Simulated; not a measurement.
# Al3InAs4: the band gap up the ladder of functionals

An exercise on one series of results from a longer session: the logs are not shown, and one member is left open.

The runs shown are made with an electronic-structure code. PAW datasets, plane waves. Values at 0 K without nuclear motion; spin polarisation is off, and the phase may be a hypothetical one.

### The cell

The cell was relaxed beforehand with r2SCAN.

It is orthorhombic, Amm2 (No. 38); a = 4.089 Å, b = 8.180 Å, c = 11.561 Å in the conventional setting, 24.17 Å³ an atom. Around Al lie 4 As at 2.47–2.50 Å; around Al lie 4 As at 2.44–2.50 Å; around In lie 4 As at 2.59–2.61 Å; around As lie 4 Al at 2.50 Å; around As lie 3 Al at 2.47 Å and 1 In at 2.61 Å.

The structure in full:

```cif
data_structure
_symmetry_space_group_name_H-M 'Amm2'
_symmetry_Int_Tables_number 38
_cell_length_a 4.0890
_cell_length_b 8.1804
_cell_length_c 11.5614
_cell_angle_alpha 90.000
_cell_angle_beta 90.000
_cell_angle_gamma 90.000
_cell_volume 386.72
loop_
_atom_site_label
_atom_site_type_symbol
_atom_site_symmetry_multiplicity
_atom_site_Wyckoff_symbol
_atom_site_fract_x
_atom_site_fract_y
_atom_site_fract_z
_atom_site_occupancy
Al1 Al 2 a 0.00000 0.50000 0.50009 1
Al2 Al 4 e 0.50000 0.25056 0.75015 1
In1 In 2 a 0.00000 0.50000 0.99924 1
As1 As 2 b 0.50000 0.50000 0.62500 1
As2 As 4 d 0.00000 0.23943 0.86965 1
As3 As 2 b 0.50000 0.50000 0.13607 1
```

The first run:

Contents of input.yaml:

```yaml
crystal:
  lattice:
    - [4.0889797775, 0.0, 0.0]
    - [0.0, 4.0902003727, 5.7807159722]
    - [0.0, -4.0902003727, 5.7807159722]
  atoms:
    - { symbol: Al, position: [0.0, 9.43814e-05, 9.43814e-05] }
    - { symbol: Al, position: [0.5, 0.0007033565, 0.4995885823] }
    - { symbol: Al, position: [0.5, 0.4995885823, 0.0007033565] }
    - { symbol: In, position: [0.0, 0.4992368968, 0.4992368968] }
    - { symbol: As, position: [0.5, 0.1250012027, 0.1250012027] }
    - { symbol: As, position: [0.0, 0.1090850769, 0.6302229259] }
    - { symbol: As, position: [0.0, 0.6302229259, 0.1090850769] }
    - { symbol: As, position: [0.5, 0.6360675777, 0.6360675777] }
kpoints:
  mp_grid: { grid: [6, 4, 4] }
  band_path:
    path:
      - [[0.0, 0.0, 0.0], [-5.533416008558e-19, 0.5, 0.5], [-4.191718748053e-19, 0.6248398964602, 0.3751601035398]]
      - [[4.03197453252e-19, 0.3751601035398, -0.3751601035398], [0.0, 0.0, 0.0], [0.5, -5.679159586188e-19, -1.642961184034e-18], [0.5, 0.3751601035398, -0.3751601035398]]
      - [[0.5, 0.6248398964602, 0.3751601035398], [0.5, 0.5, 0.5], [-5.533416008558e-19, 0.5, 0.5]]
      - [[0.0, 0.0, 0.0], [-7.987210776674e-21, 0.5, 7.061190408457e-18], [0.5, 0.5, 7.061190408457e-18], [0.5, -5.679159586188e-19, -1.642961184034e-18], [0.5, 0.5, 0.5]]
    npoints: 10
hamiltonian:
  xc: pbe
scf:
  occupations: { method: fermi_dirac, width: 0.02 }
  n_extra_bands: 6
output:
  forces: true
  stress: true
  eigenvalues: true
```

Command:

```console
$ dft run input.yaml --threads 4 --pin off --max-ram 6451MiB --backend cpu --events-out ev --progress --plain --runs-dir out
```

Steps of the session up to this table: Band structure with PBE; r2SCAN at the same geometry; Single point with HSE06; PBE+SOC; Single point with PBE0.

One table of the session follows, with a row left open; its other results are not shown here.

| level | gap (eV) |
| --- | --- |
| PBE | 1.17 |
| r2SCAN | 1.59 |
| HSE06 | 1.87 |
| PBE+SOC | ? |
| PBE0 | 2.53 |

Estimate the missing values for PBE+SOC.

As computed: gap (eV): 1.10. In the column «gap (eV)» it is the lowest.

Meshes: PBE 6×4×4, r2SCAN 6×4×4, HSE06 4×2×2, PBE+SOC 6×4×4, PBE0 4×2×2

PBE reaches 63 % of the HSE06 value, and r2SCAN 85 %. PBE0 lies 0.66 eV above HSE06, which differs from it by screening the long-range exchange. The levels disagree on whether the gap is direct.

To keep in mind: Warnings in the runs' records: stress scf threshold loose, stress exchange threshold loose.

Time and hardware: 5 timed runs behind this (inputs of 8 atoms) took 8.9 to 61 s of wall time each (median 37 s), on 4 threads of Intel Xeon Platinum 8488C (Sapphire Rapids). For example: r2SCAN single point, 8.9 s; PBE band structure, 11 s; HSE06 single point, 60 s; PBE0 single point, 61 s. Each time covers all that its run computed. The hosts were shared, and the program was a development build.
